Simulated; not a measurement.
The calculation used DFT PBE, scalar-relativistic, plane waves, PAW. All cells share a 420 eV cutoff and Γ-centred k meshes spaced at most about 0.3 Å⁻¹ (about 0.25 or finer for metals, 2π included). No spin polarisation.

Each guess is relaxed in cell and atoms at zero pressure, on a coarse mesh first where it starts far from rest and then on a converged one. The steps can't lower the symmetry of the start, but it can rise. Energies are static (0 K, no zero-point motion).

Two unrelaxed guesses for BeTeS₃:

A.

```
CELL_PARAMETERS angstrom
4.57838 0.00000 0.00000
-2.28919 3.96499 0.00000
0.00000 0.00000 5.65222
ATOMIC_POSITIONS crystal
Be 0.33333 0.66667 0.50000
Te 0.66667 0.33333 0.00000
S 0.00000 0.00000 0.75525
S 0.00000 0.00000 0.24475
S 0.66667 0.33333 0.50000
```

B.

```
CELL_PARAMETERS angstrom
3.31607 -3.36110 0.00000
3.31607 3.36110 0.00000
0.00000 0.00000 4.44930
ATOMIC_POSITIONS crystal
Be 0.50000 0.50000 0.00000
Te 0.00000 0.00000 0.50000
S 0.50000 0.00000 0.00000
S 0.00000 0.50000 0.00000
S 0.50000 0.50000 0.50000
```

Question: Where do they end, and which end is lower?

Answer: A ends lower, by 0.38 eV/atom. A: P-6m2 at 20.5 Å³/atom → P-6m2 at 26.1 Å³/atom; B: Cmmm at 19.8 Å³/atom → Pm-3m (cubic perovskite type) at 17.1 Å³/atom. Counting S atoms around Be and Te (those within 1.25 times the shortest such distance or 1.15 times the sum of covalent radii; the shortest distance is added where it is long for a bond), the end of A has Be 3, Te 6 and the end of B has Be 6, Te 12 from 3.1 Å. End of A. Conventional cell: a = 3.569 Å, c = 11.813 Å. Be has 3 S at 2.06 Å; Te has 6 S at 2.70 Å; around S on a site of symmetry 3m lie 3 Te at 2.70 Å; 1 more site not described. End of B. Conventional cell: a = 4.404 Å. Around Be lie 6 S at 2.20 Å; Te has 12 S at 3.11 Å; S is surrounded by 2 Be at 2.20 Å, 4 Te at 3.11 Å and 8 S at 3.11 Å.

Ends held by symmetry can be saddle points. No dispersion correction is applied, so the spacing and binding between layers, chains or molecules are poorly described (P-6m2), and this can change margins and order among such cells. These runs have no spin–orbit coupling, which can matter for Te.
